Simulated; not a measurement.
**Two states of Ti₂I₂N₂F**

```yaml
crystal:
  lattice:
    - [4.04778, 0.00293, -0.00030]
    - [0.00261, 3.60787, 0.00139]
    - [-0.00069, 0.00355, 9.20054]
  atoms:
    - { symbol: N, position: [0.98695, 0.05124, 0.98202] }
    - { symbol: N, position: [0.48429, 0.50587, 0.02820] }
    - { symbol: Ti, position: [0.96029, 0.50597, 0.05945] }
    - { symbol: Ti, position: [0.48479, 0.96824, 0.91445] }
    - { symbol: I, position: [0.01657, 0.97717, 0.30434] }
    - { symbol: I, position: [0.47858, 0.45081, 0.70085] }
    - { symbol: F, position: [0.51074, 0.42552, 0.37309] }
```

Level: PBE, with U_eff = 3.87 eV on Ti d (all-electron-ortho-atomic projectors); 420 eV; 5×5×2 (shifted by 0, 0.5, 0 steps) mesh; fermi-dirac occupations (width 0.1 eV); the program, fixed geometry. The cell carries a charge of -1 e on a uniform background.

State A: no moments (no spin polarisation). State B: Ti4 down (collinear spin).

Which state is lower, and how do they differ?

State B is lower by 14.5 meV an atom at zero smearing.

| state | free energy (meV/atom) | largest moment in a small sphere (μB) | net moment (μB/cell) | gap on mesh (eV) | pressure (GPa) | largest force (eV/Å) |
| --- | --- | --- | --- | --- | --- | --- |
| A | 14.3 | 0.00 | 0.00 | metal | n/a | 5.05 |
| B | 0.0 | 0.42 | 0.35 | metal | n/a | 4.43 |

Origin: a cell with a point defect, so it need not be a known compound. Caveats: the k mesh is coarse if the cell is a metal; atoms or cell far from equilibrium; charged cell with a uniform background.

Of two timed runs behind this (inputs of 7 atoms), the shorter took 90 s of wall time and the longer 2.9 min, on one thread (processor not recorded). The program was a development build.
